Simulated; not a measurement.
These are results of DFT PBE, scalar-relativistic, plane waves, PAW, not measurements. Settings: cutoff 420 eV, Γ-centred meshes spaced at most about 0.3 Å⁻¹, and about 0.25 Å⁻¹ or finer for metals (2π included), Gaussian smearing. Spin is collinear in cells that carry moments; the others ran without spin or lost their moments.

Each guess is relaxed in cell and atoms at zero pressure, on a coarse mesh first where it starts far from rest and then on a converged one. The steps can't lower the symmetry of the start, but it can rise. Energies are static (0 K, no zero-point motion).

Two unrelaxed guesses for La4ZrO:

A.

```yaml
crystal:
  lattice:
    - [5.99920, 0.00000, 0.00000]
    - [-2.99960, 5.19546, 0.00000]
    - [0.00000, 0.00000, 4.72591]
  atoms:
    - { symbol: La, position: [0.66667, 0.33333, 0.00000] }
    - { symbol: La, position: [0.00453, 0.50227, 0.50000] }
    - { symbol: La, position: [0.49773, 0.50227, 0.50000] }
    - { symbol: La, position: [0.49773, 0.99547, 0.50000] }
    - { symbol: Zr, position: [0.33333, 0.66667, 0.00000] }
    - { symbol: O, position: [0.00000, 0.00000, 0.00000] }
```

B.

```yaml
crystal:
  lattice:
    - [0.00000, 4.27893, 4.27893]
    - [4.27893, 0.00000, 4.27893]
    - [4.27893, 4.27893, 0.00000]
  atoms:
    - { symbol: La, position: [0.62616, 0.62616, 0.62616] }
    - { symbol: La, position: [0.62616, 0.62616, 0.12153] }
    - { symbol: La, position: [0.62616, 0.12153, 0.62616] }
    - { symbol: La, position: [0.12153, 0.62616, 0.62616] }
    - { symbol: Zr, position: [0.00000, 0.00000, 0.00000] }
    - { symbol: O, position: [0.75000, 0.75000, 0.75000] }
```

Question: Do they relax into the same structure? If not, which is lower?

Answer: No. B ends lower, by 0.66 eV/atom. A: P-6m2 at 24.6 Å³/atom → P-6m2 at 32.0 Å³/atom; B: F-43m at 26.1 Å³/atom → F-43m at 44.5 Å³/atom. The shortest distance is 3.10 Å (La–La) in the end of A and 2.27 Å (La–O) in the end of B. End of A. Conventional cell: a = 6.392 Å, c = 5.430 Å. La on a site of symmetry -6m2 is surrounded by 6 La at 3.31 Å, 3 Zr at 3.69 Å and 3 O at 3.69 Å; Zr is surrounded by 6 La at 3.25 Å, 3 O at 3.69 Å and 3 La at 3.69 Å; O has 3 Zr at 3.69 Å, 3 La at 3.69 Å and 12 La at 4.19 Å; 1 more site not described. End of B. Conventional cell: a = 10.219 Å. La has 1 O at 2.27 Å, 6 La at 3.52–3.71 Å and 3 Zr at 4.25 Å; Zr is surrounded by 12 La at 4.25 Å and 4 O at 4.43 Å; O has 4 La at 2.27 Å and 4 Zr at 4.43 Å.

Ends held by symmetry can be saddle points. Neither end is the lowest form computed: that has space group I4/mmm (No. 139) and lies 87 meV/atom below the better end. Even the lowest of the cells shown lies +0.22 eV/atom against the elements. The magnetic state reached may not be the lowest. Some candidate types were left out of the draw beforehand, so a known form may be missing.
